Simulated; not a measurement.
**YbO (rocksalt): zero-pressure volume and bulk modulus with r²SCAN + D4**

An exercise on one series of results from a longer session: the logs are not shown, and one member is left open.

Computed with an electronic-structure code (DFT r²SCAN + D4, scalar-relativistic, plane waves, PAW, unless a step's input says otherwise).

## The starting structure

The structure is cubic, space group Fm-3m (No. 225). The conventional cell has a = 4.860 Å, b = 4.860 Å, c = 4.860 Å, α = 90.00°, β = 90.00°, γ = 90.00°. Yb (site symmetry m-3m) is surrounded by 6 O at 2.43 Å. Around O (site symmetry m-3m) lie 6 Yb at 2.43 Å.

As a file:

```cif
data_structure
_symmetry_space_group_name_H-M 'P 1'
_symmetry_Int_Tables_number 1
_cell_length_a 3.4365
_cell_length_b 3.4365
_cell_length_c 3.4365
_cell_angle_alpha 60.000
_cell_angle_beta 60.000
_cell_angle_gamma 60.000
_cell_volume 28.70
loop_
_atom_site_label
_atom_site_type_symbol
_atom_site_fract_x
_atom_site_fract_y
_atom_site_fract_z
_atom_site_occupancy
Yb1 Yb 0.50000 0.50000 0.50000 1
O1 O 0.00000 0.00000 0.00000 1
```

An earlier run on this cell at PBE gave -2.90 GPa at 14.349 Å³/atom (8×8×8 mesh), no gap.

Set-up of the first run:

input.yaml reads:

```yaml
crystal:
  lattice:
    - [0.0, 2.4299996048, 2.4299996048]
    - [2.4299996048, 0.0, 2.4299996048]
    - [2.4299996048, 2.4299996048, 0.0]
  atoms:
    - { symbol: Yb, position: [0.5, 0.5, 0.5] }
    - { symbol: O, position: [0.0, 0.0, 0.0] }
basis:
  ecutwfc: 500
  ecutrho_ratio: 4
kpoints:
  mp_grid: { grid: [8, 8, 8] }
hamiltonian:
  xc: r2scan
  dispersion: d4
scf:
  occupations: { method: gaussian, width: 0.05 }
output:
  forces: true
  stress: true
  eigenvalues: true
```

On the command line:

```sh
dft run input.yaml --threads 4 --pin off --max-ram 6144MiB --backend cpu --events-out ev --progress --plain --runs-dir out
```

Steps of the session up to this table: At the given cell; Stepping to 13.642 Å³/atom; Stepping to 13.438 Å³/atom; Volume × 0.98 of the new zero; Volume × 1.02 of the new zero; Volume × 0.96 of the new zero; Volume × 1.04 of the new zero.

One of the session's tables, all rows but one given; the rest of the session is left out.

It belongs to the step «Energy and pressure against volume». 

```
volume (Å³/atom)  energy (meV/atom)  pressure (GPa)
          12.900              10.02            6.16
          13.169               2.46            2.94
          13.438               0.00            0.07
          13.707                  ?               ?
          13.976               8.12           -4.63
```

**Question.** Estimate the row for volume (Å³/atom) = 13.707.

Worked estimate for «energy (meV/atom)». A straight line through the neighbours (13.438, 0.00) and (13.976, 8.12) gives 0.00 + (8.12 − 0.00) × (13.707 − 13.438) / (13.976 − 13.438) = 4.06; a parabola fitted to 3 rows on both sides gives 1.89.

**Answer.** energy (meV/atom): 2.08; pressure (GPa): -2.48. In «energy (meV/atom)» the line misses by +1.98 and the parabola by -0.19.

Cost: 8 of the runs behind this (inputs of 2 atoms) took 0.98 to 1.7 s of wall time each (median 1.3 s), on 4 threads of Intel Xeon Platinum 8375C (Ice Lake). Among them: PBE single point, 1.7 s. The hosts were shared, so the times are rough. The program was a development build.
